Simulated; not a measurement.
# KIrO2: reading a single point

```
CELL_PARAMETERS angstrom
3.96598 -0.01182 0.01865
-0.01182 4.01367 -0.04339
0.03870 -0.09004 8.18953
ATOMIC_POSITIONS crystal
O 0.74601 0.25211 0.00104
O 0.24175 0.75453 0.00589
K 0.25088 0.25090 0.65733
K 0.74632 0.75888 0.33878
Ir 0.24202 0.24240 0.07294
Ir 0.76192 0.76173 0.91789
O 0.24539 0.24380 0.32307
O 0.75804 0.75867 0.68301
```

Level: PBE, with U_eff = 2.65 eV on Ir d (all-electron-ortho-atomic projectors), non-collinear spin; 420 eV; 5×5×3 Γ-centred mesh; fermi-dirac occupations (width 0.1 eV); the program, fixed geometry.

No atom carries over 0.3 μB, and the net moment is 0.40 μB a cell; the state need not be the lowest.

Question: Metal or insulator?

Answer: It is a metal, with about 3.7 states/eV a cell as the mean within 0.25 eV of the Fermi level, mostly Ir d (47 %) and O p (44 %).

Question: Give the Bader charges.

Answer: Bader charges in e: K +0.82, Ir +1.13, O -1.03 to -0.93. In the mean Ir gives up most and O takes most.

Question: Describe some of the short contacts.

Answer: Ir–O at 1.92 Å: least valence density 1.09 e/Å³ and ELF 0.32 there. K–O at 2.74 Å: least valence density 0.10 e/Å³ and ELF 0.03 there. Both are smooth PAW fields, read partly inside the augmentation spheres.

Question: Which atom feels the largest force, and which way?

Answer: The largest is on Ir6: 2.02 eV/Å, components (0.08, -0.38, 1.98). It makes 169° with the line to a nearest neighbour, O8 at 1.92 Å, pointing away from it.

Question: What does the stress say?

Answer: The pressure is 4.4 GPa (compression positive), so with the atoms held at these fractions the cell would first expand; the forces are large, so a full relaxation may end otherwise. The principal stresses -1.5, 6.7, 7.9 GPa differ, so its shape would change too.

Origin: a cell with some sites substituted, so it need not be a known compound. Caveats: the k mesh is coarse if the cell is a metal; atoms or cell far from equilibrium.

Cost: the run behind this (8 atoms in its input) took 3.4 min on 4 threads (processor not recorded). The program was a development build.
